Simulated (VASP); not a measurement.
# CdSe (P6_3mc) in VASP: further runs, part 2 of 2

VASP 6.6.1. Earlier steps stand in the parts before.

## 3. Relaxation of cell and atoms, PBE

This run uses another cell than the first one, of 28.10 Å³/atom.

Contents of INCAR:

```
SYSTEM = CdSe
  PREC = Accurate
  ENCUT = 500
  EDIFF = 1E-7
  ISMEAR = 0
  SIGMA = 0.01
  LREAL = .False.
  LASPH = .True.
  NELM = 120
  ALGO = Normal
  ISIF = 3
  LWAVE = .False.
  LCHARG = .False.
  GGA = PE
  IBRION = 2
  NSW = 50
  EDIFFG = -0.02
  GGA_COMPAT = .False.
  NELMIN = 4
```

Contents of KPOINTS:

```
Automatic mesh
0
Gamma
  4 4 3
  0 0 0
```

Contents of POSCAR:

```
CdSe
1.0
    4.3000000000      0.0000000000      0.0000000000
   -2.1500000000      3.7239100000      0.0000000000
    0.0000000000      0.0000000000      7.0200000000
Cd Se
2 2
Direct
    0.3333333333      0.6666666667      0.0000000000
    0.6666666667      0.3333333333      0.5000000000
    0.3333333333      0.6666666667      0.3850000000
    0.6666666667      0.3333333333      0.8850000000
```

Potentials or basis: VASP PAW PBE potentials, release 64 (Cd, Se).

Command:

```sh
cat potpaw_PBE.64/Cd/POTCAR potpaw_PBE.64/Se/POTCAR > POTCAR
mpirun -np 1 vasp_std > vasp.out
```

OUTCAR:

```text
SYSTEM = CdSe
   PREC = Accurate
   ENCUT = 500
   EDIFF = 1E-7
   ISMEAR = 0
   LREAL = .False.
   LASPH = .True.
   NELM = 120
   ISIF = 3
   GGA = PE
   IBRION = 2
   NSW = 50
   EDIFFG = -0.02
   NELMIN = 4

 ion  position               nearest neighbor table
   1  0.333  0.667  0.000-   4 2.61   4 2.61   4 2.61   3 2.70
   2  0.667  0.333  0.500-   3 2.61   3 2.61   3 2.61   4 2.70
   3  0.333  0.667  0.385-   2 2.61   2 2.61   2 2.61   1 2.70
   4  0.667  0.333  0.885-   1 2.61   1 2.61   1 2.61   2 2.70

  LATTYP: Found a hexagonal cell.
 ALAT       =     4.3000000000
 C/A-ratio  =     1.6325581395

  Lattice vectors:

 A1 = (   4.3000000000,   0.0000000000,   0.0000000000)
 A2 = (  -2.1500000000,   3.7239100000,   0.0000000000)
 A3 = (   0.0000000000,   0.0000000000,   7.0200000000)

Analysis of symmetry for initial positions (statically):
=====================================================================
 Subroutine PRICEL returns:
 Original cell was already a primitive cell.

 Routine SETGRP: Setting up the symmetry group for a
 hexagonal supercell.

 Subroutine GETGRP returns: Found 12 space group operations
 (whereof  6 operations were pure point group operations)
 out of a pool of 24 trial point group operations.

The static configuration has the point symmetry C_3v.
 The point group associated with its full space group is C_6v.

Analysis of symmetry for dynamics (positions and initial velocities):
=====================================================================
 Subroutine PRICEL returns:
 Original cell was already a primitive cell.

 Routine SETGRP: Setting up the symmetry group for a
 hexagonal supercell.

 Subroutine GETGRP returns: Found 12 space group operations
 (whereof  6 operations were pure point group operations)
 out of a pool of 24 trial point group operations.

The dynamic configuration has the point symmetry C_3v.
 The point group associated with its full space group is C_6v.

 Subroutine INISYM returns: Found 12 space group operations
 (whereof  6 operations are pure point group operations),
 and found     1 'primitive' translations

----------------------------------------------------------------------------------------

                                     Primitive cell

  volume of cell :     112.4099

  direct lattice vectors                    reciprocal lattice vectors
     4.300000000  0.000000000  0.000000000     0.232558140  0.134267477  0.000000000
    -2.150000000  3.723910000  0.000000000     0.000000000  0.268534954  0.000000000
     0.000000000  0.000000000  7.020000000     0.000000000  0.000000000  0.142450142

  length of vectors
     4.300000000  4.300000661  7.020000000     0.268534995  0.268534954  0.142450142

  position of ions in fractional coordinates (direct lattice)
     0.333333333  0.666666667  0.000000000
     0.666666667  0.333333333  0.500000000
     0.333333333  0.666666667  0.385000000
     0.666666667  0.333333333  0.885000000

  ion indices of the primitive-cell ions
   primitive index   ion index
                 1           1
                 2           2
                 3           3
                 4           4

----------------------------------------------------------------------------------------

 KPOINTS: Automatic mesh

Automatic generation of k-mesh.
 Grid dimensions read from file:
 generate k-points for:    4    4    3

 Generating k-lattice:

  Cartesian coordinates                     Fractional coordinates (reciprocal lattice)
     0.058139535  0.033566869  0.000000000     0.250000000  0.000000000  0.000000000
     0.000000000  0.067133738  0.000000000     0.000000000  0.250000000  0.000000000
     0.000000000  0.000000000  0.047483381     0.000000000  0.000000000  0.333333333

  Length of vectors
     0.067133749  0.067133738  0.047483381

  Shift w.r.t. Gamma in fractional coordinates (k-lattice)
     0.000000000  0.000000000  0.000000000

 Subroutine IBZKPT returns following result:
 ===========================================

 Found      8 irreducible k-points:

 Following reciprocal coordinates:
            Coordinates               Weight
  0.000000  0.000000  0.000000      1.000000
  0.250000  0.000000  0.000000      6.000000
  0.500000  0.000000  0.000000      3.000000
  0.250000  0.250000  0.000000      6.000000
  0.000000  0.000000  0.333333      2.000000
  0.250000  0.000000  0.333333     12.000000
  0.500000  0.000000  0.333333      6.000000
  0.250000  0.250000  0.333333     12.000000
   k-points           NKPTS =      8   k-points in BZ     NKDIM =      8   number of bands    NBANDS=     22
   number of dos      NEDOS =    301   number of ions     NIONS =      4
   total plane-waves  NPLWV =  55296
   dimension x,y,z NGX =    32 NGY =   32 NGZ =   54
   dimension x,y,z NGXF=    64 NGYF=   64 NGZF=  108
   ions per type =               2   2
   NGX,Y,Z   is equivalent  to a cutoff of  12.37, 12.37, 12.79 a.u.
   NGXF,Y,Z  is equivalent  to a cutoff of  24.74, 24.74, 25.58 a.u.
 SYSTEM =  CdSe
   PREC   = accura    normal or accurate (medium, high low for compatibility)
   ISTART =      0    job   : 0-new  1-cont  2-samecut
   ICHARG =      2    charge: 1-file 2-atom 10-const
   ISPIN  =      1    spin polarized calculation?
   LNONCOLLINEAR =      F non collinear calculations
   LSORBIT =      F    spin-orbit coupling
   LASPH  =      T    aspherical Exc in radial PAW
   ENCUT  =  500.0 eV  36.75 Ry    6.06 a.u.   7.84  7.84 12.80*2*pi/ulx,y,z
   NELM   =    120;   NELMIN=  4; NELMDL= -5     # of ELM steps
   EDIFF  = 0.1E-06   stopping-criterion for ELM
   LREAL  =      F    real-space projection
   EDIFFG = -.2E-01   stopping-criterion for IOM
   NSW    =     50    number of steps for IOM
   IBRION =      2    ionic relax: 0-MD 1-quasi-New 2-CG
   NFREE  =      1    steps in history (QN), initial steepest desc. (CG)
   ISIF   =      3    stress and relaxation
   ISYM   =      2    0-nonsym 1-usesym 2-fastsym
   POTIM  = 0.5000    time-step for ionic-motion
   TEBEG  =    0.0;   TEEND  =   0.0 temperature during run
   PSTRESS=    0.0 pullay stress
   NELECT =      36.0000    total number of electrons
   NUPDOWN=      -1.0000    fix difference up-down
   EMIN   =  10.00;   EMAX   =-10.00  energy-range for DOS
   EFERMI =   0.00;   METHOD = LEGACY
   ISMEAR =     0;   SIGMA  =   0.01  broadening in eV -4-tet -1-fermi 0-gaus
   EFERMI_NEDOS =   21; number of points for ismear=-14 and -15
   IALGO  =     38    algorithm
   IMIX   =      4    mixing-type and parameters
     AMIX     =   0.40;   BMIX     =  1.00
     AMIX_MAG =   1.60;   BMIX_MAG =  1.00
  volume/ion in A,a.u.               =      28.10       189.64
  Fermi-wavevector in a.u.,A,eV,Ry     =   1.120059  2.116604 17.068935  1.254531
  Thomas-Fermi vector in A             =   2.256702
   LORBIT       =      0    0 simple, 1 ext, 2 COOP (PROOUT), +10 PAW based schemes
   GGA     = PE    functional components
   LHFCALC =     F    Hartree Fock is set to
   AEXX    =    0.0000 exact exchange contribution
   IVDW    =     0    specifies the selected vdW correction
   LEPSILON=     F    determine dielectric tensor
   LRPA    =     F    only Hartree local field effects (RPA)
 conjugate gradient relaxation of ions
 non-spin polarized calculation
 Gauss-broadening in eV      SIGMA  =   0.01
  energy-cutoff  :      500.00
  volume of cell :      112.41
 maximum number of plane-waves:      2882
 NGX is ok and might be reduce to    32

--------------------------------------- Ionic step        1  -------------------------------------------

 number of electron      35.9999998 magnetization

 Free energy of the ion-electron system (eV)
  ---------------------------------------------------
  ext. energy  EPLUGINS =         0.00000000
  ---------------------------------------------------
  free energy    TOTEN  =       -10.85242967 eV

  energy without entropy =      -10.85242967  energy(sigma->0) =      -10.85242967

------------------------ aborting loop because EDIFF is reached ----------------------------------------

  FORCE on cell =-STRESS in cart. coord.  units (eV):
  Direction    XX          YY          ZZ          XY          YZ          ZX
  --------------------------------------------------------------------------------------
  -------------------------------------------------------------------------------------
  Total        2.9756300      2.9756312      1.3110448      0.0000000      0.0000000      0.0000000
  in kB       42.4116106     42.4116280     18.6863021      0.0000000      0.0000000      0.0000000
  external PRESSURE =      34.5031802 kB  Pullay stress =       0.0000000 kB
[... 251 lines left out ...]
  energy  without entropy=      -10.9469481111  energy(sigma->0) =      -10.94694811

--------------------------------------- Ionic step        8  -------------------------------------------

 number of electron      35.9999998 magnetization

 Free energy of the ion-electron system (eV)
  ---------------------------------------------------
  ext. energy  EPLUGINS =         0.00000000
  ---------------------------------------------------
  free energy    TOTEN  =       -10.94774374 eV

  energy without entropy =      -10.94774374  energy(sigma->0) =      -10.94774374

 E-fermi :   0.5760     XC(G=0):  -8.5976

 val. band max:        0.4918519450   @ k =   0.0000   0.0000   0.0000
 cond. band min:       1.0182025520   @ k =   0.0000   0.0000   0.0000
 fundamental gap:      0.5263506071
 Fermi energy:         0.5760031442

 k-point     1 :       0.0000    0.0000    0.0000
  band No.  band energies     occupation
      1     -11.7780      2.00000
      2     -11.4502      2.00000
      3      -7.2649      2.00000
      4      -7.2583      2.00000
      5      -7.2583      2.00000
      6      -7.2013      2.00000
[... 220 lines left out ...]
  FREE ENERGIE OF THE ION-ELECTRON SYSTEM (eV)
  ---------------------------------------------------
  free  energy   TOTEN  =       -10.9477437354 eV

  energy  without entropy=      -10.9477437354  energy(sigma->0) =      -10.94774374

 reached required accuracy - stopping structural energy minimisation
```

CONTCAR:

```text
CdSe
   1.00000000000000
     4.3953673699023916    0.0000000000000000   -0.0000000000000000
    -2.1976836849511958    3.8065006149097251    0.0000000000000000
    -0.0000000000000000    0.0000000000000000    7.1487635399521805
  Cd              Se
     2     2
Direct
     0.3333333332999970    0.6666666667000030    0.0043350288811712
     0.6666666667000030    0.3333333332999970    0.5043350288811711
     0.3333333332999970    0.6666666667000030    0.3806649711188268
     0.6666666667000030    0.3333333332999970    0.8806649711188269

  0.00000000E+00  0.00000000E+00  0.00000000E+00
  0.00000000E+00  0.00000000E+00  0.00000000E+00
  0.00000000E+00  0.00000000E+00  0.00000000E+00
  0.00000000E+00  0.00000000E+00  0.00000000E+00
```

It took 4.3 min on 1 thread of Intel Xeon 8259CL, shared host; peak memory 0.24 GiB.

Results:

```
Free energy                           : -10.9477 eV
Relaxed volume                        : 29.90 Å³/atom
Relaxed cell                          : a = 4.395 Å, b = 4.395 Å, c = 7.149 Å, α = 90.00°, β = 90.00°, γ = 120.00°
Space group after relaxing (to 0.1 Å) : P6_3mc (No. 186)
Energy gained by relaxing             : 23.8 meV/atom
Ionic steps                           : 8
Pressure after relaxing               : 0.1 GPa
Largest force after relaxing          : 0.009 eV/Å
Band gap on the k mesh                : 0.53 eV
```

Forces on the atoms (eV/Å):
```
Cd   0.000  0.000  0.009
Cd   0.000  0.000  0.009
Se   0.000  0.000 -0.009
Se   0.000  0.000 -0.009
```

The path:
```csv
step,energy change (eV),largest force (eV/Å),pressure (GPa),volume (Å³)
1,0.0000,0.3058,3.45,112.41
2,-0.0840,0.0456,-0.97,122.53
3,-0.0917,0.0943,-0.09,120.06
4,-0.0916,0.0911,-0.15,120.22
5,-0.0931,0.0528,-0.06,119.99
6,-0.0935,0.0137,0.02,119.77
7,-0.0945,0.0125,0.04,119.72
8,-0.0953,0.0091,0.09,119.61
```

Final structure:
```
Cd Se
1.0
     4.39537    0.00000    0.00000
    -2.19768    3.80650    0.00000
     0.00000    0.00000    7.14876
Cd Se
2 2
Direct
  0.33333 0.66667 0.00434
  0.66667 0.33333 0.50433
  0.33333 0.66667 0.38066
  0.66667 0.33333 0.88067
```

Caveat: the k points lie up to 0.41 Å⁻¹ apart in the final cell; semilocal functionals underestimate gaps, and a narrow one can read as zero. Zero-point motion and thermal expansion aren't in these numbers.

## 4. Against experiment

Step 2. A measured gap of CdSe is 1.841 eV (2 K; a printed reference work, data compilation); the calculated 0.53 eV misses it by -1.31 eV. So large a miss can be the level of theory's own, or it may mean another phase, state or a wrong row. Spin-orbit coupling on Cd, Se is left out. The value is that of PBE, without temperature or zero-point motion. Semilocal functionals fall short of measured gaps as a rule.
